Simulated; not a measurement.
The cell is Al4Sb3P as one 8-atom ordering (P-43m) on the zincblende lattice; cell and atoms were relaxed with r2SCAN. It is cubic, P-43m (No. 215); a = 5.998 Å in the conventional setting, 26.97 Å³ an atom. P is surrounded by 4 Al at 2.45 Å; Al is surrounded by 1 P at 2.45 Å and 3 Sb at 2.65 Å; Sb is surrounded by 4 Al at 2.65 Å.

```cif
data_structure
_symmetry_space_group_name_H-M 'P-43m'
_symmetry_Int_Tables_number 215
_cell_length_a 5.9978
_cell_length_b 5.9978
_cell_length_c 5.9978
_cell_angle_alpha 90.000
_cell_angle_beta 90.000
_cell_angle_gamma 90.000
_cell_volume 215.77
loop_
_atom_site_label
_atom_site_type_symbol
_atom_site_symmetry_multiplicity
_atom_site_Wyckoff_symbol
_atom_site_fract_x
_atom_site_fract_y
_atom_site_fract_z
_atom_site_occupancy
P1 P 1 a 0.00000 0.00000 0.00000 1
Al1 Al 4 e 0.76439 0.76439 0.76439 1
Sb1 Sb 3 c 0.50000 0.50000 0.00000 1
```

3 runs of a PAW code on this cell differ in the functional (and in the settings that go with it). Levels are in eV from each run's valence top; v1 is the last filled band, c1 the first empty one.

Run A, mean stress -0.3 GPa (compression positive):
```tsv
point	v4	v3	v2	v1	c1	c2
Γ	-2.36	0.00	0.00	0.00	2.18	2.18
X	-1.98	-1.98	-1.21	-1.21	3.00	3.11
M	-1.58	-1.58	-0.93	-0.53	3.55	3.87
R	-0.81	-0.81	-0.44	-0.44	2.08	3.00
```

Run B, mean stress -0.2 GPa (compression positive):
```tsv
point	v4	v3	v2	v1	c1	c2
Γ	-2.31	0.00	0.00	0.00	1.55	1.55
X	-1.93	-1.93	-1.17	-1.17	2.36	2.48
M	-1.55	-1.55	-0.91	-0.51	2.90	3.21
R	-0.79	-0.79	-0.43	-0.43	1.46	2.37
```

Run C, mean stress +1.2 GPa (compression positive):
```tsv
point	v4	v3	v2	v1	c1	c2
Γ	-2.12	0.00	0.00	0.00	1.01	1.01
X	-1.77	-1.77	-1.09	-1.09	1.73	1.88
M	-1.42	-1.42	-0.85	-0.47	2.22	2.47
R	-0.73	-0.73	-0.39	-0.39	0.85	1.69
```

**Question.** Match the runs to PBE, HSE06, PBE0.

**Answer.** A is PBE0, B is HSE06, C is PBE. In order of the gap: PBE 0.85, HSE06 1.46, PBE0 2.08 eV.

These are computed values for a spin-unpolarised cell that may be hypothetical; none is a measurement.

No spin-orbit coupling is included; it can move band edges with weight on the heavy atoms by tenths of an eV.

The program warns that its thresholds are loose for a hybrid's stress.

The meshes of the hybrids are coarse, so their gaps aren't converged to the digits shown.

Wall-clock times with 8 atoms in the input: PBE band structure, 9.6 s on 2 threads; PBE relaxation, 16 s on 2 threads; r2SCAN relaxation, 22 s on 2 threads; HSE06 single point, 71 s on one NVIDIA H100 GPU, with 2 threads; PBE0 single point, 99 s on one NVIDIA H100 GPU, with 2 threads. They ran on 2 threads of AMD EPYC 7R13 (Zen 3), plus one NVIDIA H100 GPU for 2 of the runs. The times give a sense of scale, and aren't a controlled comparison. The hosts were shared with other jobs. The program was a development build.
